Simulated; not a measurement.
Input deck for the program, then the block of the output on the nuclei.

The cell is a structure deposited in the COD, relaxed with PBE at fixed cell and then changed (z compressed by 3 %, ions relaxed).

```yaml
crystal:
  lattice:
    - [7.5369984982, 0.0, 0.0]
    - [-3.7684992491, 6.5272321677, 0.0]
    - [0.0, 0.0, 5.06631]
  atoms:
    - { symbol: Ti, position: [0.3333333333, 0.6666666667, 0.0] }
    - { symbol: Ti, position: [0.6666666667, 0.3333333333, 0.5] }
    - { symbol: Ti, position: [0.6666666667, 0.3333333333, 0.0] }
    - { symbol: Ti, position: [0.3333333333, 0.6666666667, 0.5] }
    - { symbol: Ti, position: [0.2498480457, 0.0, 0.25] }
    - { symbol: Ti, position: [0.2498480457, 0.2498480457, 0.75] }
    - { symbol: Ti, position: [0.0, 0.2498480457, 0.25] }
    - { symbol: Ti, position: [0.7501519543, 0.0, 0.75] }
    - { symbol: Ti, position: [0.7501519543, 0.7501519543, 0.25] }
    - { symbol: Ti, position: [0.0, 0.7501519543, 0.75] }
    - { symbol: Ge, position: [0.6101545507, 0.0, 0.25] }
    - { symbol: Ge, position: [0.6101545507, 0.6101545507, 0.75] }
    - { symbol: Ge, position: [0.0, 0.6101545507, 0.25] }
    - { symbol: Ge, position: [0.3898454493, 0.0, 0.75] }
    - { symbol: Ge, position: [0.3898454493, 0.3898454493, 0.25] }
    - { symbol: Ge, position: [0.0, 0.3898454493, 0.75] }
kpoints:
  mp_grid: { grid: [6, 6, 7] }
scf:
  occupations: { method: fermi_dirac, width: 0.05 }
hamiltonian:
  xc: pbe
  pseudopotentials: { kind: paw }
output:
  forces: true
  stress: true
  populations: true
  efg:
    quadrupole_moments_barn: { Ti: 0.247, Ge: -0.196 }
    contact_densities: true
  write_density: true
  write_potential: true
  elf: true
  volumetric_format: npy
relax:
  f_tol: 0.02
  max_steps: 60
```

```sh
dft run input.yaml --threads 4 --pin off --max-ram 8192MiB --backend cpu --events-out ev --progress --plain --runs-dir out
```

The run relaxes the ions first, and the block belongs to the relaxed positions.

Of the output, the block on the nuclei alone is shown; the set-up, the SCF iterations, energies, forces and stress are cut. One atom of each set with nearly equal values is shown.

```
--- PAW observables at the nuclei: V_zz in 10²¹ V/m², potentials from the cell's mean, atoms counted from 1 ---
  atom   1  Ti V_zz =    -1.116667   η = 0.0000   by run symmetry: allowed   C_q = -6.6692 MHz
            electrostatic potential = -2533.404777 V   contact ρ = 56784.620658 e/Å³
  atom   5  Ti V_zz =    -3.159763   η = 0.5753   by run symmetry: allowed   C_q = -18.8715 MHz
            electrostatic potential = -2532.646835 V   contact ρ = 56783.482932 e/Å³
  atom  11  Ge V_zz =    +6.864023   η = 0.9171   by run symmetry: allowed   C_q = -32.5304 MHz
            electrostatic potential = -4327.998893 V   contact ρ = 210247.291399 e/Å³
```

The relaxation (4 steps) took 46 s of wall time (2.8 min of CPU time) and 1.5 GiB at its peak, on 4 threads of Intel Xeon Platinum 8375C CPU @ 2.90GHz (Ice Lake) (x86_64; 16 cores open to the job, memory cap 8.0 GiB, no GPU), a shared host with a load of 0.6 a core.

With no gap above 0.1 eV, as in a metal, the gradients converge slowly in k; expect changes of a tenth or more on a denser mesh. At this changed cell the PBE pressure is 6 GPa.
